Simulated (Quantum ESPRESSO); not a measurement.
# Tuning the work function of Au(111), part 2 of 12

Aim: how a monolayer of each of several elements shifts the work function of Au(111).

Quantum ESPRESSO 7.5; plane-wave DFT, PBE, GBRV ultrasoft pseudopotentials.

So far. Step 2 (Relaxing the ions, clean face, with nosym = False): The message: “checkallsym (1): some of the original symmetry operations not satisfied”. The slab starts symmetric, and holding atoms on one side alone breaks that symmetry at the first step; without symmetry the check falls away, at the price of more k points. Step 3 (Relaxing the ions, clean face): The relaxation lowers the energy by 10 meV an atom. On the free atoms the largest force ends at 0.010 eV/Å.

## (4) Ground state, clean face

Open boundaries by another road: assume_isolated = 'esm' with bc1, the slab centred on z = 0.

Input file clean.esm.in:

```
&control
  prefix = 'clean.esm'
  outdir = './out'
  pseudo_dir = './pseudo'
  calculation = 'scf'
  tprnfor = .true.
/
&system
  ibrav = 0
  nat = 5
  ntyp = 1
  ecutwfc = 40
  ecutrho = 200
  occupations = 'smearing'
  smearing = 'mv'
  degauss = 0.02
  assume_isolated = 'esm'
  esm_bc = 'bc1'
/
&electrons
  conv_thr = 1e-07
  mixing_beta = 0.4
  electron_maxstep = 120
  mixing_mode = 'local-TF'
/
ATOMIC_SPECIES
  Au  196.9666  au_pbe_v1.uspp.F.UPF
CELL_PARAMETERS angstrom
  2.88499566724111 0.00000000000000 0.00000000000000
  1.44249783362056 2.49847953763884 0.00000000000000
  0.00000000000000 0.00000000000000 25.42235639317470
ATOMIC_POSITIONS crystal
  Au  0.666666666700 0.666666666700 -0.190527659500
  Au  0.000000000000 0.000000000000 -0.097869486500
  Au  0.333333333300 0.333333333300 -0.005211313400
  Au  0.666668893700 0.666665457800 0.091577078300
  Au  -0.000002248700 -0.000001566500 0.190527659500
K_POINTS automatic
  12 12 1 0 0 0
```

The run is started by

```bash
$ OMP_NUM_THREADS=1 mpirun -n 4 pw.x -nk 4 -in clean.esm.in > clean.esm.out
```

Log:

```text
[banner, memory and clock lines left out]
Program PWSCF v.7.5 starts
[citation notice left out]

[...]
Message from routine setup:
[...]
bravais-lattice index     =            0
     lattice parameter (alat)  =       5.4519  a.u.
     unit-cell volume          =    1236.6117 (a.u.)^3
     number of atoms/cell      =            5
     number of atomic types    =            1
     number of electrons       =        55.00
     number of Kohn-Sham states=           34
     kinetic-energy cutoff     =      40.0000  Ry
     charge density cutoff     =     200.0000  Ry
     scf convergence threshold =      1.0E-07
     mixing beta               =       0.4000
     number of iterations used =            8  local-TF  mixing
     Exchange-correlation= SLA  PW   PBE  PBE
                           (   1   4   3   4   0   0   0)

     Effective Screening Medium Method
     Boundary Conditions: Vacuum-Slab-Vacuum
     total charge in unit cell        =   0.0000
     grid points for fit at edges     =        4

[...]
PseudoPot. # 1 for Au read from file:
     ./pseudo/au_pbe_v1.uspp.F.UPF
     Pseudo is Ultrasoft + core correction, Zval = 11.0
     Generated by new atomic code, or converted to UPF format
     Using radial grid of  985 points,  7 beta functions with:
                l(1) =   0
                l(2) =   0
                l(3) =   1
                l(4) =   1
                l(5) =   2
                l(6) =   2
                l(7) =   3
     Q(r) pseudized with  6 coefficients,  rinner =    1.900   1.900   1.900
                                                       1.900   1.900   1.900
                                                       1.900

     atomic species   valence    mass     pseudopotential
     Au               11.00   196.96660     Au( 1.00)

      6 Sym. Ops. (no inversion) found

[...]
number of k points=    19  Marzari-Vanderbilt smearing, width (Ry)=  0.0200
[...]
Dense  grid:    59221 G-vectors     FFT dimensions: (  25,  25, 225)

     Smooth grid:    41965 G-vectors     FFT dimensions: (  24,  24, 200)

     Check: negative core charge=   -0.000006

     Initial potential from superposition of free atoms

     starting charge      54.9994, renormalised to      55.0000

     negative rho (up, down):  4.636E-05 0.000E+00
     Starting wfcs are   45 randomized atomic wfcs

     per-process dynamical memory:    57.4 Mb

     Self-consistent Calculation

     iteration #  1     ecut=    40.00 Ry     beta= 0.40
     Davidson diagonalization with overlap
     ethr =  1.00E-02,  avg # of iterations =  7.5

     Threshold (ethr) on eigenvalues was too large:
     Diagonalizing with lowered threshold

     Davidson diagonalization with overlap
     ethr =  4.52E-04,  avg # of iterations =  6.6

     negative rho (up, down):  2.220E-03 0.000E+00

     total energy              =    -574.88029655 Ry
     estimated scf accuracy    <       0.27553199 Ry

     iteration #  2     ecut=    40.00 Ry     beta= 0.40
[...]
negative rho (up, down):  8.645E-03 0.000E+00

[...]
total energy              =    -574.83924191 Ry
     estimated scf accuracy    <       0.12153016 Ry

     iteration #  3     ecut=    40.00 Ry     beta= 0.40
[...]
c_bands:  2 eigenvalues not converged
     c_bands:  2 eigenvalues not converged
     c_bands:  1 eigenvalues not converged
     c_bands:  1 eigenvalues not converged
[...]
negative rho (up, down):  8.400E-03 0.000E+00

[...]
total energy              =    -574.87414295 Ry
     estimated scf accuracy    <       0.00261733 Ry

     iteration #  4     ecut=    40.00 Ry     beta= 0.40
[...]
c_bands:  1 eigenvalues not converged
     c_bands:  3 eigenvalues not converged
     c_bands:  3 eigenvalues not converged
     c_bands:  3 eigenvalues not converged
     c_bands:  3 eigenvalues not converged
[...]
negative rho (up, down):  7.937E-03 0.000E+00

[...]
total energy              =    -574.89097486 Ry
     estimated scf accuracy    <       0.00398081 Ry

     iteration #  5     ecut=    40.00 Ry     beta= 0.40
[...]
c_bands:  1 eigenvalues not converged
     c_bands:  3 eigenvalues not converged
[...]
negative rho (up, down):  5.567E-03 0.000E+00

[...]
total energy              =    -574.89025015 Ry
     estimated scf accuracy    <       0.00285829 Ry

     iteration #  6     ecut=    40.00 Ry     beta= 0.40
[...]
negative rho (up, down):  4.314E-03 0.000E+00

[...]
total energy              =    -574.89030847 Ry
     estimated scf accuracy    <       0.00063903 Ry

[...]
iteration # 25     ecut=    40.00 Ry     beta= 0.40
[...]
negative rho (up, down):  6.499E-05 0.000E+00

[...]
total energy              =    -574.89212172 Ry
     estimated scf accuracy    <       0.00000228 Ry

     iteration # 26     ecut=    40.00 Ry     beta= 0.40
[...]
negative rho (up, down):  8.662E-05 0.000E+00

[...]
total energy              =    -574.89210664 Ry
     estimated scf accuracy    <       0.00000174 Ry

     iteration # 27     ecut=    40.00 Ry     beta= 0.40
[...]
negative rho (up, down):  8.061E-05 0.000E+00

[...]
total energy              =    -574.89210892 Ry
     estimated scf accuracy    <       0.00000148 Ry

     iteration # 28     ecut=    40.00 Ry     beta= 0.40
[...]
negative rho (up, down):  7.259E-05 0.000E+00

[...]
End of self-consistent calculation

          k = 0.0000 0.0000 0.0000 (  5401 PWs)   bands (ev):

   -14.6145 -13.7153 -12.8087 -12.3824 -12.1651 -10.0012  -9.8863  -9.8380
    -9.8380  -9.7135  -9.7135  -9.5833  -9.5833  -9.4791  -9.3445  -9.3445
    -9.1008  -9.1008  -8.3990  -8.3627  -8.3627  -8.1576  -8.1576  -7.8006
    -7.8006  -7.3788  -7.3788  -7.2245  -7.2245  -6.1959  -5.2421  -1.2560
    -0.6918  -0.5475

          k = 0.0000 0.0962 0.0000 (  5377 PWs)   bands (ev):

   -14.4018 -13.5056 -12.6013 -12.1921 -11.9646 -10.1032  -9.9920  -9.9138
    -9.7223  -9.7067  -9.6472  -9.6052  -9.5399  -9.4524  -9.3675  -9.2218
    -9.1753  -8.9753  -8.8214  -8.4610  -8.4437  -8.1547  -8.1115  -7.8068
    -7.7674  -7.6228  -7.3829  -7.2204  -7.2089  -5.7673  -4.6260  -1.1335
    -0.5426  -0.3894

[...]
the Fermi energy is    -5.2749 ev

!    total energy              =    -574.89211715 Ry
     estimated scf accuracy    <       0.00000006 Ry
     smearing contrib. (-TS)   =      -0.00032833 Ry
     internal energy E=F+TS    =    -574.89178883 Ry

     The total energy is F=E-TS. E is the sum of the following terms:
     one-electron contribution =   11156.99080589 Ry
     hartree contribution      =   -5551.18011282 Ry
     xc contribution           =    -311.14654495 Ry
     ewald contribution        =   -5869.55593694 Ry

     convergence has been achieved in  28 iterations

     negative rho (up, down):  7.259E-05 0.000E+00

     Forces acting on atoms (cartesian axes, Ry/au):

     atom    1 type  1   force =     0.00000000    0.00000000   -0.01915143
     atom    2 type  1   force =     0.00000000    0.00000000    0.00557806
     atom    3 type  1   force =     0.00000000    0.00000000    0.01431734
     atom    4 type  1   force =    -0.00000000   -0.00000000   -0.00030619
     atom    5 type  1   force =     0.00000000    0.00000000    0.00005491

     Total force =     0.024556     Total SCF correction =     0.001463

[...]
```

Run time: 1.7 min. Hardware: 4 MPI ranks of Arm Neoverse V1, shared host; peak memory 0.69 GiB; 6.8 min of CPU time.

Numbers from this step:

| Quantity | Value |
| --- | --- |
| free energy | -7821.8057 eV |
| Fermi energy | -5.275 eV |
| vacuum line at the lower end of the cell, over the Fermi level | 5.216 eV |
| vacuum line at the upper end of the cell, over the Fermi level | 5.334 eV |

The potential energy, planar mean oscillates, so the rows of the table below give means over windows of 1.24 Å about each position, cut where the curve ends. Its maxima inside the range that stand out by 2 % of the span (Å: eV): -4.9: -1.80, -3.7: 0.401, -2.5: -2.17, -1.4: 0.345, -0.1: -2.07, 1.1: 1.09, 2.4: -2.10, 3.6: 1.58, 4.9: -1.64. Its minima: -5.3: -2.46, -4.4: -2.66, -2.9: -3.02, -2.0: -2.99, -0.6: -2.92, 0.3: -2.87, 1.9: -2.85, 2.7: -2.84, 4.4: -2.43, 5.2: -2.28.

Electrostatic potential energy of an electron; zero at the Fermi level. The potential energy, planar mean by z; means over each step:

| z (Å) | potential energy, planar mean (eV) |
| --- | --- |
| -12.03 | 5.22 |
| -10.79 | 5.22 |
| -9.55 | 5.22 |
| -8.31 | 5.21 |
| -7.07 | 5.01 |
| -5.83 | 0.976 |
| -4.59 | -2.09 |
| -3.35 | -1.31 |
| -2.11 | -2.22 |
| -0.87 | -1.46 |
| 0.37 | -1.78 |
| 1.61 | -1.22 |
| 2.85 | -1.66 |
| 4.09 | -0.697 |
| 5.33 | -1.12 |
| 6.57 | 4.51 |
| 7.81 | 5.31 |
| 9.05 | 5.33 |
| 10.29 | 5.33 |
| 11.53 | 5.33 |

The vacuum levels are read from the outermost 0.7 Å of the cell on either side.

The run needed 28 iterations to bring the estimated error under 1e-07 Ry; the largest force on any atom, held or free, is 0.49 eV/Å.

Inside the slab this potential holds the local part of the pseudopotentials, which can be repulsive at the nuclei; only its value in the vacuum has a meaning of its own.

## (5) Projections on atomic orbitals, clean face

projwfc.x splits the states by atom and orbital; the spilling says how much the atomic basis misses.

Input file clean.pdos.in:

```
&projwfc
  prefix = 'clean.esm'
  outdir = './out'
  filpdos = 'clean.pdos'
  Emin = -13.275
  Emax = -1.275
  DeltaE = 0.1
  ngauss = 0
  degauss = 0.01
/
```

The run is started by

```bash
$ OMP_NUM_THREADS=1 mpirun -n 4 projwfc.x -in clean.pdos.in > clean.pdos.out
```

Log:

```text
[banner, memory and clock lines left out]
Program PROJWFC v.7.5 starts

          URL

     ./out/clean.esm.save/

     IMPORTANT: XC functional enforced from input :
     Exchange-correlation= PBE
                           (   1   4   3   4   0   0   0)
     Any further DFT definition will be discarded
     Please, verify this is what you really want

     Check: negative core charge=   -0.000006

     negative rho (up, down):  7.259E-05 0.000E+00

     Gaussian broadening (read from input): ngauss,degauss=   0    0.010000

     Calling projwave ....
     one sub-group per band group will be used

     linear algebra parallelized on   4 procs

  Problem Sizes
  natomwfc =           45
  nx       =           23
  nbnd     =           34
  nkstot   =           19
  npwx     =         1353
  nkb      =          125

     Atomic states used for projection
     (read from pseudopotential files):

     state #   1: atom   1 (Au ), wfc  1 (l=2 m= 1)
     state #   2: atom   1 (Au ), wfc  1 (l=2 m= 2)
     state #   3: atom   1 (Au ), wfc  1 (l=2 m= 3)
     state #   4: atom   1 (Au ), wfc  1 (l=2 m= 4)
     state #   5: atom   1 (Au ), wfc  1 (l=2 m= 5)
     state #   6: atom   1 (Au ), wfc  2 (l=0 m= 1)
     state #   7: atom   1 (Au ), wfc  3 (l=1 m= 1)
     state #   8: atom   1 (Au ), wfc  3 (l=1 m= 2)
     state #   9: atom   1 (Au ), wfc  3 (l=1 m= 3)
     state #  10: atom   2 (Au ), wfc  1 (l=2 m= 1)
     state #  11: atom   2 (Au ), wfc  1 (l=2 m= 2)
     state #  12: atom   2 (Au ), wfc  1 (l=2 m= 3)
     state #  13: atom   2 (Au ), wfc  1 (l=2 m= 4)
     state #  14: atom   2 (Au ), wfc  1 (l=2 m= 5)
     state #  15: atom   2 (Au ), wfc  2 (l=0 m= 1)
     state #  16: atom   2 (Au ), wfc  3 (l=1 m= 1)
     state #  17: atom   2 (Au ), wfc  3 (l=1 m= 2)
     state #  18: atom   2 (Au ), wfc  3 (l=1 m= 3)
     state #  19: atom   3 (Au ), wfc  1 (l=2 m= 1)
     state #  20: atom   3 (Au ), wfc  1 (l=2 m= 2)
     state #  21: atom   3 (Au ), wfc  1 (l=2 m= 3)
     state #  22: atom   3 (Au ), wfc  1 (l=2 m= 4)
     state #  23: atom   3 (Au ), wfc  1 (l=2 m= 5)
     state #  24: atom   3 (Au ), wfc  2 (l=0 m= 1)
     state #  25: atom   3 (Au ), wfc  3 (l=1 m= 1)
     state #  26: atom   3 (Au ), wfc  3 (l=1 m= 2)
     state #  27: atom   3 (Au ), wfc  3 (l=1 m= 3)
     state #  28: atom   4 (Au ), wfc  1 (l=2 m= 1)
     state #  29: atom   4 (Au ), wfc  1 (l=2 m= 2)
     state #  30: atom   4 (Au ), wfc  1 (l=2 m= 3)
     state #  31: atom   4 (Au ), wfc  1 (l=2 m= 4)
     state #  32: atom   4 (Au ), wfc  1 (l=2 m= 5)
     state #  33: atom   4 (Au ), wfc  2 (l=0 m= 1)
     state #  34: atom   4 (Au ), wfc  3 (l=1 m= 1)
     state #  35: atom   4 (Au ), wfc  3 (l=1 m= 2)
     state #  36: atom   4 (Au ), wfc  3 (l=1 m= 3)
     state #  37: atom   5 (Au ), wfc  1 (l=2 m= 1)
     state #  38: atom   5 (Au ), wfc  1 (l=2 m= 2)
     state #  39: atom   5 (Au ), wfc  1 (l=2 m= 3)
     state #  40: atom   5 (Au ), wfc  1 (l=2 m= 4)
     state #  41: atom   5 (Au ), wfc  1 (l=2 m= 5)
     state #  42: atom   5 (Au ), wfc  2 (l=0 m= 1)
     state #  43: atom   5 (Au ), wfc  3 (l=1 m= 1)
     state #  44: atom   5 (Au ), wfc  3 (l=1 m= 2)
     state #  45: atom   5 (Au ), wfc  3 (l=1 m= 3)

[... projections of each state ...]
Lowdin Charges:

     Atom #   1: total charge =  10.9775, s =  0.5142,
     Atom #   1: total charge =  10.9775, p =  0.8097, pz=  0.1713, px=  0.3192, py=  0.3192,
     Atom #   1: total charge =  10.9775, d =  9.6536, dz2=  1.9380, dxz=  1.9476, dyz=  1.9476, dx2-y2=  1.9102, dxy=  1.9102,
     Atom #   2: total charge =  10.9969, s =  0.4066,
     Atom #   2: total charge =  10.9969, p =  0.9546, pz=  0.3292, px=  0.3127, py=  0.3127,
     Atom #   2: total charge =  10.9969, d =  9.6358, dz2=  1.9031, dxz=  1.9467, dyz=  1.9467, dx2-y2=  1.9197, dxy=  1.9197,
     Atom #   3: total charge =  11.0029, s =  0.4060,
     Atom #   3: total charge =  11.0029, p =  0.9647, pz=  0.3174, px=  0.3237, py=  0.3237,
     Atom #   3: total charge =  11.0029, d =  9.6322, dz2=  1.9019, dxz=  1.9450, dyz=  1.9450, dx2-y2=  1.9202, dxy=  1.9202,
     Atom #   4: total charge =  10.9910, s =  0.4189,
     Atom #   4: total charge =  10.9910, p =  0.9320, pz=  0.3086, px=  0.3117, py=  0.3117,
     Atom #   4: total charge =  10.9910, d =  9.6400, dz2=  1.9051, dxz=  1.9530, dyz=  1.9530, dx2-y2=  1.9144, dxy=  1.9144,
     Atom #   5: total charge =  10.9858, s =  0.5270,
     Atom #   5: total charge =  10.9858, p =  0.8004, pz=  0.1616, px=  0.3194, py=  0.3194,
     Atom #   5: total charge =  10.9858, d =  9.6584, dz2=  1.9357, dxz=  1.9545, dyz=  1.9545, dx2-y2=  1.9068, dxy=  1.9068,
     Spilling Parameter:   0.0008

Note: The following floating-point exceptions are signalling: IEEE_DIVIDE_BY_ZERO IEEE_UNDERFLOW_FLAG
Note: The following floating-point exceptions are signalling: IEEE_DIVIDE_BY_ZERO IEEE_UNDERFLOW_FLAG
Note: The following floating-point exceptions are signalling: IEEE_DIVIDE_BY_ZERO IEEE_UNDERFLOW_FLAG
Note: The following floating-point exceptions are signalling: IEEE_DIVIDE_BY_ZERO IEEE_UNDERFLOW_FLAG
```

It took 1.3 s on 4 MPI ranks; peak memory 0.12 GiB; 5.1 s of CPU time.

Numbers from this step:

| Item | Value |
| --- | --- |
| spilling of the projection | 8.00e-4 |

Projected DOS an atom over height of the atomic layer and energy from the Fermi level. Columns are the atomic layers from the bottom up.

Ten even steps from '0' (0.07 states/eV) to '9' (3.29 states/eV), each cell a mean:
```
10101
10001
00000
00100
10001
00000
10101
44444
87669
75469
84657
65568
84668
78775
56765
34452
34464
36541
14430
02110
00000
00000
```
Columns: height of the atomic layer (Å) from -4.84 to 4.84; rows upwards: energy from the Fermi level (eV) from -8.00 to 1.50.

The atomic orbitals miss 0.1 % of the occupied states; for empty states the projections can miss much more.

[end of part 2 of 12]

[Logs are printed without paths, hosts, clocks, repeated set-up lines and the standing remarks that a program may print on its own settings, such as how far it seeks lower states.]

[Hosts, paths, dates, database ids (printed as entryN), source tags and the programs' standing remarks are cut or masked in the printed files.]

[Maps of the electrostatic potential energy from the unnamed code leave out the sawtooth potential of an applied field or a dipole correction, so their vacuum need not be flat; planar profiles and work functions include it.]
